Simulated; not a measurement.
# YAl3 on several prototypes: a ranking of structure types by relaxed energy

With the Python package of the program (0.2.0).

The cells in order, each with its output:

```python
import warnings

import dft as az
import numpy as np
import pandas as pd
import spglib
```

```python
def cu3au(A, B, a):
    return (
        az.Lattice.cubic(a)
        .space_group(221)
        .atom(A, [0, 0, 0])
        .atom(B, [0, 0.5, 0.5])
    )


def fe3al(a_site, b_site, a):
    return (
        az.Lattice.fcc(a)
        .space_group(225)
        .atom(a_site, [0, 0, 0])
        .atom(b_site, [0.5, 0.5, 0.5])
        .atom(b_site, [0.25, 0.25, 0.25])
        .primitive()
    )
```

```python
def reo3(a_site, b_site, a):
    return (
        az.Lattice.cubic(a)
        .space_group(221)
        .atom(a_site, [0, 0, 0])
        .atom(b_site, [0.5, 0, 0])
    )
```

```python
def compute(name, crystal):
    calc = crystal.calculation()
    calc = calc.functional("pbesol").basis(17 * az.Ha)
    calc = calc.kpoints(spacing=0.33)
    calc = calc.occupations("gaussian", width=0.1)
    calc = calc.stress()
    calc = calc.band_table()
    calc = calc.relax(force_tolerance=0.02, cell=True)
    return calc.run()

def relaxed_twice(name, crystal):
    # the second pass draws mesh and plane waves anew for the relaxed cell
    first = compute(name, crystal)
    again = az.Crystal(lattice=az.Lattice.of(first.lattice.cell_ang))
    for site in first.report["lattice"]["sites"]:
        again = again.atom(site["symbol"], site["position_frac"])
    return compute(name, again)
```

```python
def space_group(outcome):
    sites = outcome.report["lattice"]["sites"]
    kinds = sorted({site["symbol"] for site in sites})
    cell = (outcome.lattice.cell_ang, [site["position_frac"] for site in sites], [kinds.index(site["symbol"]) for site in sites])
    return spglib.get_spacegroup(cell, symprec=0.01)
```

```python
def volume_per_atom(outcome):
    return abs(np.linalg.det(outcome.lattice.cell_ang)) / len(outcome.lattice.sites)


def pressure_gpa(outcome):
    return float(np.trace(outcome.report["stress_gpa"]) / 3)

# a is a first guess in angstrom
warnings.simplefilter("ignore", az.DeckWarning)
```

```python
phases = {}
phases["Cu3Au"] = cu3au("Y", "Al", 4.24)
phases["Fe3Al"] = fe3al("Y", "Al", 6.73)
phases["ReO3"] = reo3("Y", "Al", 4.63)
```

```python
done = {}
for name, crystal in phases.items():
    try:
        done[name] = relaxed_twice(name, crystal)
    except az.NonConvergedError as error:
        print(name, "did not converge:", str(error)[:120])
```

```python
energy = {name: o.report["energy_sigma0_ev"] / len(o.lattice.sites) for name, o in done.items()}
lowest = min(energy.values())
rows = [(name, len(o.lattice.sites), 1000 * (energy[name] - lowest), space_group(o), volume_per_atom(o), pressure_gpa(o)) for name, o in done.items()]
rows.sort(key=lambda row: row[2])
print(pd.DataFrame(rows, columns=["phase", "atoms", "dE (meV/atom)", "space group", "V (A^3/atom)", "P (GPa)"]).round(4).to_string(index=False))
```

    phase  atoms  dE (meV/atom) space group  V (A^3/atom)  P (GPa)
    Cu3Au      4         0.0000 Pm-3m (221)       18.7675  -0.0294
    Fe3Al      4       365.4477 Fm-3m (225)       19.3029  -0.0119
     ReO3      4      1980.7633 Pm-3m (221)       46.4105   0.0017

Reading the output:
- Pressure is positive in compression.
- The cells are built on prototypes, so most aren't the phase found in nature. Rows bear the name of their start, and a relaxation keeps or raises the symmetry. Differences under about 40 meV an atom lie within the error of mesh and functional.
- Timing: 33 s on 1 thread of Arm Neoverse V2 (shared host), peak memory 0.55 GiB.
